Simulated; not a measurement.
An input:

```yaml
crystal:
  lattice:
    - [5.5751679819, 0.0, 0.0]
    - [-2.787583991, 4.8282371026, 0.0]
    - [0.0, 0.0, 3.2820054211]
  atoms:
    - { symbol: Bi, position: [1.0, 1.0, 0.0] }
    - { symbol: Bi, position: [0.3333333333, 0.6666666667, 0.5] }
    - { symbol: Bi, position: [0.6666666667, 0.3333333333, 0.5] }
hamiltonian:
  xc: pbe
  pseudopotentials:
    kind: paw
    paw:
      Bi: "pseudopotentials/Bi.paw"
basis:
  ecutwfc: 420
  fft_grid_basis: typed
kpoints:
  mp_grid: { grid: [7, 7, 11], shift: [0, 0, 0] }
magnetization:
  spin_polarized: false
scf:
  occupations: { method: fermi_dirac, width: 0.1 }
  lower_state_search: "off"
output:
  stress: true
```

Terminal output

```
Engine: dft, x86_64-unknown-linux-gnu
Pseudopotentials: kind: paw
Pseudopotential: Bi, paw, valence charge 15, recommended cutoff 420 eV (normal) 
Functional definition: PBE
  parameter kappa = 0.804
  parameter beta = 0.06672455060314922
  exchange = pbe_x(kappa = kappa, mu = beta*pi^2/3)
  correlation = pbe_c(beta = beta)
Crystal: 3 atoms, lattice volume = 88.346 Å³
Basis set: ecut = 420 eV, 1703 PW (Γ)
Bands: 27, of which v1, the nominal top of the filled ones, is band 23 counted from 1 (22 counted from 0)
Symmetry: 24 space group operations
Space group: P6/mmm (ITA 191), of the structure as read, at distance tolerance 4.5e-5 Å
k-points: 48 of 539
Non-local potential: Bi, projectors of the file, l = 0: 2, l = 1: 2, l = 2: 2, l = 3: 2
PAW form: soft (Blöchl's): semilocal exchange-correlation on the pseudo side does not see the compensation charge
PAW one-centre angular grid: Bi, 590 points (default); XC on 64 Gauss nodes
Initial density: superposition of atomic densities (neutral atoms: chi_scale 0, normalization atom), corrected by the library's trained network
Initial wavefunctions: pseudopotential atomic-orbital guess
Functional: x = pbe(κ = 0.804, μ = 0.2195149727645171), c = pbe(β = 0.06672455060314922)
SCF iter   1: F=—  HF=-37189.124711 eV  |F-HF|=—  |Δ(HF+E_count)|=         —  Δρ=1.50e-3  dr2=4.56e-3  ethr=1.77e-3  ⟨swp⟩=6.0  Hψ=5676  notcnv=0
SCF iter   2: F=—  HF=-37189.122951 eV  |F-HF|=—  |Δ(HF+E_count)|=   1.76e-3  Δρ=8.77e-4  dr2=1.59e-3  ethr=1.01e-5  ⟨swp⟩=2.2  Hψ=2639  notcnv=0
SCF iter   3: F=—  HF=-37189.122821 eV  |F-HF|=—  |Δ(HF+E_count)|=   1.30e-4  Δρ=2.40e-4  dr2=7.13e-5  ethr=3.53e-6  ⟨swp⟩=2.0  Hψ=1447  notcnv=0
SCF iter   4: F=—  HF=-37189.122792 eV  |F-HF|=—  |Δ(HF+E_count)|=   2.90e-5  Δρ=9.62e-5  dr2=7.93e-6  ethr=1.58e-7  ⟨swp⟩=3.0  Hψ=2554  notcnv=0
SCF iter   5: F=—  HF=-37189.122791 eV  |F-HF|=—  |Δ(HF+E_count)|=   7.91e-7  Δρ=2.15e-5  dr2=4.25e-7  ethr=1.76e-8  ⟨swp⟩=2.0  Hψ=2343  notcnv=0
SCF iter   6: F=-37189.122791 eV  HF=-37189.122791 eV  |F-HF|=1.58e-8  |Δ(HF+E_count)|=   1.04e-7  Δρ=7.86e-6  dr2=4.84e-8  ethr=2.22e-10  ⟨swp⟩=5.0  Hψ=4815  notcnv=0
SCF 1 converged in 6 iterations: F = -37189.122791 eV  dr2 = 4.84e-8
SCF converged after 6 iterations
Free energy (F): -37189.122791 eV
Harris-Foulkes:  -37189.122791 eV  (|F-HF|=1.58e-8)
Internal energy: -37189.048822 eV  (E = F + TS)
E sigma→0 (E₀):  -37189.085807 eV
Entropy (-TS):   -0.073969 eV (-24.656 meV/atom)
Fermi energy:    12.692699 eV
--- Per-component energies (eV) ---
  E_band       = -208.170536
  E_kinetic    = 909.437611
  E_local      = -4085.531864  (includes V_loc(G=0)·N_el)
  E_nonlocal   = 1679.837103
  E_hartree    = 1290.455439
  E_xc         = -455.845434
  E_vxc        = -435.378546  (∫ρ·V_xc dr)
  E_paw        = -31988.952662  (= ΣΔE_a)
  E_vpaw       = -857.450461  (= ΣTr[D̂ρ^β])
  E_aug_tail   = -0.001305  (compensation charges beyond the density's cutoff)
  E_ewald      = -4538.447711
  E_smearing   = -0.073969  (= −TS)
  E_closure    = -0.000000  (closes the sum)
  Σ components = -37189.122791   (vs F -37189.122791, Δ=0.00e0)
--- Stress (GPa, compression-positive) ---
        4.662616       0.000000      -0.000000
        0.000000       4.662616      -0.000000
       -0.000000      -0.000000       6.418492
  P = ⅓ Tr σ = 5.2479 GPa (52.479 kbar)
```

Launched by

```sh
dft run input.yaml --threads 1 --pin off --max-ram 3584MiB --backend cpu --events-out ev --progress --plain --runs-dir out
```

On 1 thread of Intel(R) Xeon(R) Platinum 8259CL CPU @ 2.50GHz (Skylake/Cascade Lake) (shared host) this took about 8.2 s of wall time and 7.3 s of CPU time.
